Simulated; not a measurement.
Start of a relaxation of TmCl:

```yaml
crystal:
  lattice:
    - [3.69586, 0.00000, 0.00000]
    - [-1.84793, 3.20071, 0.00000]
    - [0.00000, 0.00000, 5.43536]
  atoms:
    - { symbol: Tm, position: [0.00000, 0.00000, 0.50000] }
    - { symbol: Cl, position: [0.00000, 0.00000, 0.00000] }
```

All numbers below come from an electronic-structure code, DFT PBE, scalar-relativistic, plane waves, PAW, and for the lanthanide a 4f-in-core norm-conserving potential. Cutoff 690 eV, Gaussian smearing, Γ-centred meshes. Cell and atoms relax first on a coarse mesh and then on a finer one. In between, the cell is made exact in the group found at 0.06 Å. In metals the finer mesh still leaves noise of several meV/atom or more. The steps can't lower the symmetry of their start. No spin polarisation.

A guess keeps its type if space group and coordination stay and the shape of the cell changes little (axis ratios within about 15 %, angles within 6°); the volume may change.

**Question.** Does this structure survive the relaxation?

**Answer.** It keeps its type. The symmetry stays P6/mmm (No. 191). The volume per atom shrinks by 6.7 %, from 32.1 to 30.0 Å³. The shortest distance goes from 2.72 Å (Tm–Cl) to 2.57 Å (Tm–Cl). The ratio c/a of the conventional cell changes by a factor of 0.95. Counting neighbours within 15 % of an atom's shortest distance, the start has Cl 2, Tm 2 and the end Cl 2, Tm 2.

The zero of energy is the elements' standard structures at the same level (Cl₂ as a molecule); no fitted shifts are applied.

**Question.** At what energy does it end?

**Answer.** −1.15 eV/atom.

The last run used an 18×18×12 mesh (in the run's order of axes) for its 2-atom cell and Gaussian smearing of 0.10 eV. A structure relaxed within its symmetry needn't be a true minimum. Another cell of TmCl relaxed alike, in P6_3/mmc, lies 74 meV/atom lower, so this cell isn't the stable form at this level.

The lanthanide is trivalent by construction, without f bands, f moments or other valences. The reference runs of the other elements, and any phases without the lanthanide, used 420 eV, which shifts energies against them by under 10 meV/atom. The lanthanide's reference is the lowest of its hcp, dhcp and fcc cells.

Wall-clock times, where recorded: PBE single point (2 atoms), 5.2 s; PBE cell relaxation (3 runs, 2 to 4 atoms), 19 s to 3.5 min each. They ran on one thread of Intel Xeon at 2.5 GHz (Skylake/Cascade Lake). Launch command: `dft run input.yaml --threads 1 --pin off --max-ram 2560MiB --backend cpu --events-out ev --progress --plain --runs-dir out`. The times give a sense of scale, and aren't a controlled comparison. The hosts were shared, so the times are rough. The program was a development build.
